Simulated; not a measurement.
SiS2 built on the 3R-MoS2 prototype, relaxed with r2SCAN+rVV10, was run in a plane-wave code under altered settings. All numbers are computed, without spin polarisation but where a row says otherwise.

```xyz
3
Lattice="1.6133 0.9314 6.0099 -1.6133 0.9314 6.0099 0.0000 -1.8628 6.0099" Properties=species:S:1:pos:R:3 pbc="T T T"
Si    0.0000    0.0000    0.0000
S     0.0000    0.0000    7.4578
S     0.0000    0.0000    4.5620
```

The base run's other keys:
```yaml
kpoints:
  mp_grid: { grid: [4, 4, 4] }
hamiltonian:
  xc: hse06
scf:
  occupations: { method: fermi_dirac, width: 0.02 }
  n_extra_bands: 4
```

It takes 19 iterations with 1059 plane waves at 420 eV and 13 k points, and leaves a mean stress of +0.14 GPa. The gap over this mesh is 0.844 eV. It ran on 4 threads of Arm Neoverse N1 (shared host).

Outcomes, with energy and stress as changes against the base:
```csv
setting,outcome,ΔF (meV/atom),Δ mean stress (GPa),gap on the mesh (eV),iterations,wall time
hamiltonian.xc: lc_wpbe,converged,–,-4.3,5.494,26,16 s
scf.exx.ecutfock_ratio: 4,converged,0.0,0.0,0.844,19,12 s
"PBE hybrid, exx coeff 0.75, omega 0.5 1/Å",converged,–,-3.5,1.027,28,15 s
hamiltonian.xc: hiss,refused,–,–,–,–,0.6 s
basis.ecutwfc: 350,"converged, warned",+2.3,0.0,0.844,19,9.4 s
```
A dash marks a value that wasn't obtained or can't be compared. Stress is positive in compression. The base took 12 s.

- hamiltonian.xc: lc_wpbe. The mean stress moves by -4.3 GPa and the gap on the mesh by +4.650 eV (to 5.494). It's another functional on the same cell, so totals aren't comparable.
- PBE hybrid, exx coeff 0.75, omega 0.5 1/Å. That is 75 % exact exchange, screened with ω = 0.5 1/Å, against HSE06's 25 % screened at 0.208 1/Å. The mean stress moves by -3.5 GPa and the gap on the mesh by +0.183 eV (to 1.027). Totals of different functionals aren't comparable.
- hamiltonian.xc: hiss. The program doesn't start. Error: inconsistent input (scf.exx.singularity, hamiltonian.xc): left to auto with a screened hybrid — auto would keep the own limit of the kernel of several ranges that all end (none), and with it the interaction's periodic images, which move energies and levels by what the mesh and the cell leave; type `singularity […]
- basis.ecutwfc: 350. 793 plane waves in place of 1059. The free energy moves by +2.3 meV an atom, the mean stress by 0.0 GPa and the gap on the mesh by 0.000 eV (to 0.844). The basis is too small: these are errors of the cutoff. Warned: cutoff below recommended.

Within 1 meV an atom, 0.1 GPa and 0.005 eV of the base stay: scf.exx.ecutfock_ratio: 4.

The stress of a hybrid is loosely converged in these runs.

The meshes of the hybrids are coarse, so their gaps aren't converged to the digits shown.
